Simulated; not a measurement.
## Computed properties of La₃LuO₆ (A-La2O3 sites, Pm)

All numbers come from an electronic-structure code. (Calculated; non-magnetic; the phase may be known or hypothetical.)

La₃LuO₆ on the sites of A-La2O3 (relaxed group Pm), relaxed with r2SCAN. It is monoclinic, Pm (No. 6); a = 6.055 Å, b = 3.915 Å, c = 6.589 Å, β = 91.5° in the conventional setting, 15.61 Å³ an atom. Around La lie 7 O at 2.34–2.78 Å; around La lie 7 O at 2.38–2.72 Å; around O lie 1 Lu at 2.17 Å and 3 La at 2.38–2.52 Å; around O lie 4 La at 2.36–2.38 Å; around O lie 1 Lu at 2.48 Å and 5 La at 2.69–2.78 Å; around La lie 7 O at 2.35–2.69 Å; around Lu lie 5 O at 2.17–2.48 Å; around O lie 2 Lu at 2.18 Å and 2 La at 2.41–2.62 Å (further sites aren't listed).

```yaml
crystal:
  lattice:
    - [6.05492, 0.00000, 0.08047]
    - [0.00000, 3.91503, 0.00000]
    - [0.08935, 0.00000, 6.58817]
  atoms:
    - { symbol: La, position: [0.75662, 0.50000, 0.33703] }
    - { symbol: La, position: [0.24758, 0.00000, 0.17112] }
    - { symbol: O, position: [0.34096, 0.50000, 0.35622] }
    - { symbol: O, position: [0.64094, 0.00000, 0.16436] }
    - { symbol: O, position: [0.01760, 0.50000, 0.98264] }
    - { symbol: La, position: [0.77200, 0.00000, 0.82325] }
    - { symbol: Lu, position: [0.27408, 0.50000, 0.68183] }
    - { symbol: O, position: [0.34029, 0.00000, 0.81312] }
    - { symbol: O, position: [0.63306, 0.50000, 0.67655] }
    - { symbol: O, position: [0.97686, 0.00000, 0.49387] }
```

Gaps on the r2SCAN cell, each the least over its mesh and the special points:

| level | k mesh | gap (eV) | kind | edges | least direct gap (eV) |
| --- | --- | --- | --- | --- | --- |
| PBE | 4×6×4 | 3.76 | indirect | A–E (0.70) → D | 3.96 |
| PBE+SOC | 4×6×4 | 3.74 | indirect | A–E (0.71) → D | 3.95 |
| r2SCAN | 4×6×4 | 4.19 | indirect | A–E (0.71) → D | 4.42 |
| HSE06 | 4×4×2 | 5.23 | indirect | A–E (0.71) → D | 5.48 |
| PBE0 | 4×4×2 | 5.98 | indirect | A–E (0.71) → D | 6.23 |

PBE: smearing of 0.02 eV; the others have fixed occupations.
Wave cutoffs: 420 eV, 500 eV (r2SCAN).
Points off the special ones are mesh points or PBE's searched band edges, reused at the other levels.

HSE06 gives an indirect gap of 5.23 eV, from A–E (0.71 of the way from A) to D; the least direct gap is 5.48 eV at Γ. Spin-orbit coupling changes the PBE gap by -0.02 eV, to 3.74 eV.

r2SCAN covers 29 % of the step from PBE to HSE06. For gaps to 0.1 eV, spin-orbit coupling (up to 0.02 eV here) can be left out. Among these functionals the gap stays indirect.

r2SCAN (ground state on 4×6×4): ε∞: a tensor with principal values 4.29, 4.44, 4.44. Born charges, averaged over directions: La +4.07 to +4.11, O -2.78 to -2.51, Lu +3.58 e. The program notes that the ground state's band table doesn't vouch for all the bands that the response reads.

Only the levels marked +SOC include spin-orbit coupling.

The meshes of the hybrids are coarse, so their gaps aren't converged to the digits shown.

Time and hardware: 8 timed runs behind this (inputs of 10 atoms) needed 21 s to 6.8 min of wall time each (median 74 s), on 2 threads of AMD EPYC 7R13 (Zen 3), plus one NVIDIA H100 GPU for 4 of the runs. For example: r2SCAN single point, 36 s on 2 threads; PBE band structure, 37 s on 2 threads; PBE0 single point, 68 s on one NVIDIA H100 GPU, with 2 threads; HSE06 single point, 81 s on one NVIDIA H100 GPU, with 2 threads; r2SCAN relaxation, 4.9 min on 2 threads; PBE relaxation, 6.8 min on 2 threads. Launch command of the longest: `dft run input.yaml --threads 2 --pin off --max-ram 29491MiB --backend cpu --events-out ev --progress --plain --runs-dir out`. This isn't a like-for-like benchmark. The hosts were shared with other jobs. The program was a development build.
